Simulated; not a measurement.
# YN in the antiNiAs structure

The computed numbers are results of PBEsol, scalar-relativistic (no spin polarisation) in a plane-wave PAW code at 420 eV, 10×10×6 k-mesh, Gaussian smearing of 0.05 eV; PAW files: the program's generated set soft_2.

```
Y N
1.0
     3.35291    0.00000    0.00000
    -1.67646    2.90371    0.00000
     0.00000    0.00000    5.82661
Y N
2 2
Direct
  0.33333 0.66667 0.25000
  0.66667 0.33333 0.75000
  0.00000 0.00000 0.00000
  0.00000 0.00000 0.50000
```

This is a trial structure; measured cells of the compound in the Crystallography Open Database are in space group Fm-3m (rock salt).

The cell above was scaled in volume, and shape and atoms were relaxed at each volume within its symmetry. Energies are counted from the cell above.

Cell and atoms are those of this level's equilibrium.

| V (Å³/atom) | ΔE (meV/atom) | P (GPa) |
| --- | --- | --- |
| 13.61 | 12.6 | 7.3 |
| 13.90 | 3.1 | 3.5 |
| 14.18 | 0.0 | 0.1 |
| 14.47 | 2.6 | -3.0 |
| 14.75 | ? | ? |

(1) Fill in the withheld row.

(2) What do the points give for the equilibrium volume, the bulk modulus and its pressure derivative (third-order Birch–Murnaghan)?

Answers:

(1) ΔE (meV/atom): 10.5, P (GPa): -5.8.

(2) V0 = 14.19 Å³/atom, B0 = 163 GPa, B0′ = 4.1.

B0·V0 = 162.7 GPa × 14.19 Å³ = 14.41 eV/atom sets the scale: near the minimum ΔE ≈ ½ B0 V0 x², with x = V/V0 − 1, and a pressure of 1.6 GPa squeezes the volume by about 1 %. At the ends of the curve: x = −4.0 % predicts 11.8 meV/atom and the run gives 12.6; x = +4.0 % predicts 11.3 meV/atom and the run gives 10.5. The lopsidedness is anharmonic: atoms resist being pushed together more than being pulled apart. The run is a metal.

Wall-clock times with 4 atoms in the input, where recorded: PBEsol single point, 3.1 s; PBEsol fixed-volume relaxation (4 runs), 4.3 to 4.6 s each. They ran on 4 threads (processor not recorded). Each time covers all that its run computed. The program was a development build.
